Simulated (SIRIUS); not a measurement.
Runs of SIRIUS 7.10.0 on PtS. The structure is cubic, space group Fm-3m (No. 225). Conventional cell: a = 5.335 Å, b = 5.335 Å, c = 5.335 Å, α = 90.00°, β = 90.00°, γ = 90.00°. Pt (site symmetry m-3m) has 6 S at 2.67 Å as nearest neighbours. Around S (site symmetry m-3m) lie 6 Pt at 2.67 Å. The cell comes from a database or a generator and needn't be the stable form of this composition.

```tsv
potentials or basis	cutoff (eV)	radial cutoff for the potentials' integrals	gap on the mesh (eV)	pressure (GPa)
PseudoDojo 0.4.1 PBE standard (scalar relativistic)	1152	6.5 bohr	none	-16.3
SG15 1.2 PBE (norm-conserving)	1152	6.5 bohr	none	(a)
PseudoDojo 0.5 PBE standard (scalar relativistic)	1152	6.5 bohr	none	-16.3
GBRV 1.5 PBE (ultrasoft)	557	-	none	-16.7
SPMS 1.0 PBE (norm-conserving)	1152	6.5 bohr	none	-16.3
```

Alike in all rows: task single point; level PBE; no spin polarisation; cell as given; k mesh 9 × 9 × 9; smearing fermi-dirac 0.05 eV.

**Question.** Fill in the values left out.

**Answer.** (a) -15.8.

A k mesh can miss the band edges, and the runs leave out spin-orbit coupling on Pt.

A gap of «none» marks a metal or a gap under the smearing width.

The runs don't all hold the same shells in valence.

Run times: 5 timed runs behind this (PBE single point; inputs of 2 atoms) took 24 to 77 s of wall time each (median 68 s), on one thread of Arm Neoverse V1. The hosts were shared, so the times are rough.
